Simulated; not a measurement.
**SrIr2 (MgCu2 type): other levels of theory at one geometry**

The task here is to estimate one member of a computed series from the others.

Method: DFT at several levels, plane waves, PAW.

2 further runs of the same task are left out: 1 that didn't finish, 1 set aside as unsound or not needed. Runs told in other sessions of the task aren't counted.

**The structure to begin with**

Symmetry: Fd-3m, No. 227, cubic system. The conventional cell has a = 7.744 Å, b = 7.744 Å, c = 7.744 Å, α = 90.00°, β = 90.00°, γ = 90.00°. Sr (site symmetry -43m) has 12 Ir at 3.21 Å and 4 Sr at 3.35 Å in its first shell of neighbours. Ir (site symmetry -3m) has 6 Ir at 2.74 Å and 6 Sr at 3.21 Å in its first shell of neighbours.

As a file:

```xyz
6
Lattice="0.0000 3.8721 3.8721 3.8721 0.0000 3.8721 3.8721 3.8721 0.0000" Properties=species:S:1:pos:R:3 pbc="T T T"
Sr    5.8082    5.8082    5.8082
Sr    3.8721    3.8721    3.8721
Ir    0.9680    0.9680    0.9680
Ir    0.9680    2.9041    2.9041
Ir    2.9041    0.9680    2.9041
Ir    2.9041    2.9041    0.9680
```

This cell comes from an earlier session at PBE: 19.352 Å³/atom at 0.01 GPa, on a 6×6×6 mesh, no gap.

Levels to run: PBE+SOC; r²SCAN; PBEsol; LDA. Hardware: 4 threads of Intel Xeon 6975P-C (Granite Rapids), shared host.

Set-up of the first run:

input.yaml

```yaml
crystal:
  lattice:
    - [0.0, 3.8721392032, 3.8721392032]
    - [3.8721392032, 0.0, 3.8721392032]
    - [3.8721392032, 3.8721392032, 0.0]
  atoms:
    - { symbol: Sr, position: [0.75, 0.75, 0.75] }
    - { symbol: Sr, position: [0.5, 0.5, 0.5] }
    - { symbol: Ir, position: [0.125, 0.125, 0.125] }
    - { symbol: Ir, position: [0.625, 0.125, 0.125] }
    - { symbol: Ir, position: [0.125, 0.625, 0.125] }
    - { symbol: Ir, position: [0.125, 0.125, 0.625] }
basis:
  ecutwfc: 420
  ecutrho_ratio: 4
kpoints:
  mp_grid: { grid: [6, 6, 6] }
hamiltonian:
  xc: pbe
scf:
  occupations: { method: gaussian, width: 0.05 }
output:
  forces: true
  stress: true
  eigenvalues: true
  populations: true
  dos: { projected: true, de: 0.02 }
  write_density: true
  write_potential: true
  elf: true
  volumetric_format: npy
magnetization:
  noncollinear: true
  spin_orbit: true
```

Launch:

```console
> dft run input.yaml --threads 4 --pin off --max-ram 7168MiB --backend cpu --events-out ev --progress --plain --runs-dir out
```

Steps of the session up to this table: PBE+SOC; r²SCAN; PBEsol; LDA.

One table of the session follows, with a row left open; its other results are not shown here.

```
  level  pressure (GPa)
    PBE             0.0
    LDA               ?
 PBEsol            -6.2
PBE+SOC             0.6
 r²SCAN            -2.9
```

Estimate the missing values for LDA.

The run gave: pressure (GPa): -9.9. In the column «pressure (GPa)» it is the lowest.

The pressure runs from -9.9 GPa (LDA) to 0.6 GPa (PBE+SOC); a negative pressure means that level wants a smaller cell, a positive one a larger cell. Total energies of different levels have different zeros and can't be compared.

Wall-clock times with 6 atoms in the input: PBEsol single point, 1.1 s; LDA single point, 1.1 s; r2SCAN single point, 2.6 s; PBE single point with spin-orbit coupling, 8 s; PBE single point, 11 s. They ran on 4 threads of Intel Xeon 6975P-C (Granite Rapids). This isn't a like-for-like benchmark. The machines were shared, so the times are rough. The program was a development build.
